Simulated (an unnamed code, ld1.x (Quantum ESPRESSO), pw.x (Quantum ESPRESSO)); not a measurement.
## Pb (Z = 82): does the TM potential hold in the solid?

Pb (Z = 82), norm-conserving Troullier–Martins (Kleinman–Bylander form), made with ld1.x (Quantum ESPRESSO) 7.5 (PBEsol, scalar-relativistic). Core [Xe] 4f14, reference 5d10 6s2 6p2. Waves: 6s (bound): rc 1.55 bohr; 5d (bound): rc 1.60 bohr; 6p (bound): rc 2.30 bohr. Local part: the p channel. Core correction: a·sin(br)/r model core inside 0.85 bohr.

Crystal test: sc Pb in pw.x 7.5, no spin, 10³ k-points, Fermi–Dirac smearing 0.01 Ry, cutoffs 145/580 Ry. The reference is all-electron LAPW (unnamed code) with the same functional, mesh and smearing; V0 and B0 come from Birch–Murnaghan fits to the pressures at five volumes. Errors are pseudo minus all-electron; Δ is the rms difference of the E(V) curves that follow from these fits, minima aligned, over ±6 % about the mean V0. Mesh and smearing are coarse, so the numbers serve the comparison and aren't converged zero-temperature values; the lattice is a test structure that the element need not adopt.

All-electron: a0 = 3.183 Å (V0 = 32.24 Å³/atom), B0 = 42.3 GPa.

Q: How far does the potential miss the all-electron equation of state?

A: mean pressure error (GPa): +1.29; a0 (Å): 3.213; a0 error (%): +0.97; B0 error (%): -0.2; Δ (meV/atom): 8.8. This is a poor potential for the solid. The free energy does not fall steadily as the cutoff rises, most likely since the density grid, which shrinks with it, is too coarse for the model core; the lower cutoffs are not converged.

```csv
V (Å³/atom),P all-electron (GPa),P pseudo (GPa)
30.817,2.13,3.74
31.628,0.84,2.27
32.439,-0.26,1.01
33.250,-1.21,-0.08
34.061,-2.04,-1.04
```

Q: At the middle volume, how do free energy and pressure move when the wave cutoff is lowered (ecutrho kept at four times it)?

A:

```json
{"cutoff (Ry)": "65", "shift of F (meV/atom)": "+48.0", "shift of P (GPa)": "+1.78"}
{"cutoff (Ry)": "87", "shift of F (meV/atom)": "-6.1", "shift of P (GPa)": "+0.33"}
{"cutoff (Ry)": "116", "shift of F (meV/atom)": "-4.2", "shift of P (GPa)": "-0.24"}
```

The run at the middle volume (56 k-points, 6 iterations) took about 36 s on one core of a shared host (Neoverse-V2, 96 threads, 742 GiB, load 48).
